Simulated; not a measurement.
All numbers below come from DFT PBE, scalar-relativistic, plane waves, PAW. Settings: cutoff 420 eV, Γ-centred meshes spaced at most about 0.3 Å⁻¹, and about 0.25 Å⁻¹ or finer for metals (2π included), Gaussian smearing. No spin polarisation.

All energies are static (0 K, no zero-point motion).

Compare these two cells of Sb3Pt, each relaxed at this level.

A.

```
CELL_PARAMETERS angstrom
8.06184 0.00000 0.00000
-4.03092 6.98176 0.00000
0.00000 0.00000 3.72982
ATOMIC_POSITIONS crystal
Sb 0.81160 0.62320 0.25000
Sb 0.18840 0.81160 0.75000
Sb 0.37681 0.18840 0.25000
Sb 0.18840 0.37681 0.75000
Sb 0.81160 0.18840 0.25000
Sb 0.62320 0.81160 0.75000
Pt 0.33333 0.66667 0.25000
Pt 0.66667 0.33333 0.75000
```

B.

```
CELL_PARAMETERS angstrom
4.55506 0.00000 0.00000
0.00000 4.55506 0.00000
0.00000 0.00000 4.55506
ATOMIC_POSITIONS crystal
Sb 0.00000 0.50000 0.50000
Sb 0.50000 0.00000 0.50000
Sb 0.50000 0.50000 0.00000
Pt 0.00000 0.00000 0.00000
```

Problem. Which is lower in energy, and by how much?

Solution. A is lower, by 0.30 eV/atom. A has space group P6_3/mmc (No. 194), 26.2 Å³/atom and no gap on its mesh; B has the Cu3Au (L1_2) type, space group Pm-3m (No. 221), 23.6 Å³/atom and no gap. Counting Sb atoms around Pt (those within 1.25 times the shortest such distance or 1.15 times the sum of covalent radii), A has Pt 6 and B has Pt 12. The lower one is the more open, so pressure narrows the difference. In A, Sb has 2 Pt at 2.75 Å; Pt is surrounded by 6 Sb at 2.75 Å. In B, around Sb lie 4 Pt at 3.22 Å and 8 Sb at 3.22 Å; around Pt lie 12 Sb at 3.22 Å. Both come from invented guesses.

Spin–orbit coupling, which can matter for Pt and Sb, is left out. Cells relaxed within their symmetry can be saddle points.
